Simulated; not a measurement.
**Equation of state of zirconium, dhcp**

All numbers below come from DFT, revPBE, plane waves (420 eV) with PAW, scalar-relativistic. The PAW files were generated under PBE, with cores re-solved for the functional.

The cell is scaled uniformly from the relaxed one, with fractional coordinates and shape fixed. Energies are extrapolated to zero smearing, pressures are those at the given smearing. Magnetic state: spin not included.

```csv
V (Å³/atom),E − E₀ (meV/atom),P (GPa)
20.989,109.5,13.71
21.943,45.5,8.36
22.897,10.5,3.85
23.851,0.0,0.05
24.805,10.3,-3.17
25.759,38.1,-5.88
26.713,80.8,-8.17
```

Problem. Fit a third-order Birch-Murnaghan equation.

Solution. V₀ = 23.83 Å³/atom, B₀ = 87 GPa, B₀′ = 3.2.

Cost: 7 timed runs behind this (revPBE equation of state; inputs of 4 atoms) took 3.4 to 4.9 s of wall time each (median 3.9 s), on 2 threads (processor not recorded). The program was a development build.
